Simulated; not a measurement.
Theory: DFT PBE, scalar-relativistic, plane waves, PAW. Settings: cutoff 420 eV, Γ-centred meshes spaced at most about 0.3 Å⁻¹, and about 0.25 Å⁻¹ or finer for metals (2π included), Gaussian smearing. No spin polarisation.

Temperature and zero-point effects are left out.

Compare these two cells of MgBCl₅, each relaxed at this level.

1.

```
CELL_PARAMETERS angstrom
4.08466 0.00000 0.00000
0.00000 4.08466 0.00000
0.00000 0.00000 8.31025
ATOMIC_POSITIONS crystal
Mg 0.00000 0.00000 0.00000
B 0.00000 0.00000 0.50000
Cl 0.00000 0.50000 0.32128
Cl 0.00000 0.50000 0.67872
Cl 0.50000 0.00000 0.32128
Cl 0.50000 0.00000 0.67872
Cl 0.50000 0.50000 0.00000
```

2.

```
CELL_PARAMETERS angstrom
4.60070 0.00000 0.00000
0.00000 4.60070 0.00000
0.00000 0.00000 7.00408
ATOMIC_POSITIONS crystal
Mg 0.00000 0.00000 0.00000
B 0.50000 0.50000 0.50000
Cl 0.50000 0.00000 0.79591
Cl 0.50000 0.00000 0.20409
Cl 0.00000 0.50000 0.79591
Cl 0.00000 0.50000 0.20409
Cl 0.00000 0.00000 0.50000
```

Question: Which form is favoured at zero pressure, and by what margin per atom?

Answer: Cell 2 is lower, by 56 meV/atom. Cell 1 has space group P4/mmm (No. 123), 19.8 Å³/atom and no gap on its mesh; cell 2 has space group P4/mmm (No. 123), 21.2 Å³/atom and no gap. Counting Cl atoms around B and Mg (those within 1.25 times the shortest such distance or 1.15 times the sum of covalent radii; a plus sign parts nearer from farther groups; the shortest distance is added where it is long for a bond), cell 1 has Mg 4+8 from 2.9 Å, B 8 from 2.5 Å and cell 2 has Mg 8, B 12 from 3.1 Å. Even the lower one lies +0.12 eV/atom against the reference forms of the elements (uncorrected), a margin that errors in the energy of the gaseous reference can exceed. In cell 1, Mg has 4 Cl at 2.89 Å and 8 Cl at 3.36 Å; B has 8 Cl at 2.53 Å; around Cl on a site of symmetry 2mm lie 2 B at 2.53 Å, 5 Cl at 2.89–2.97 Å, 2 Cl at 3.36 Å and 2 Mg at 3.36 Å; 1 more site not described. In cell 2, Mg has 8 Cl at 2.71 Å and 2 Cl at 3.50 Å; B is surrounded by 12 Cl at 3.10–3.25 Å (long contacts); around Cl on a site of symmetry 2mm lie 2 Mg at 2.71 Å, 1 Cl at 2.86 Å, 2 B at 3.10 Å and 6 Cl at 3.10–3.25 Å; 1 more site not described. Both come from invented guesses.

Weakly bound directions are ill-defined at this level, which has no dispersion term (P4/mmm at 21.2 Å³/atom), and this can change margins and order among such cells. Cells relaxed within their symmetry can be saddle points.
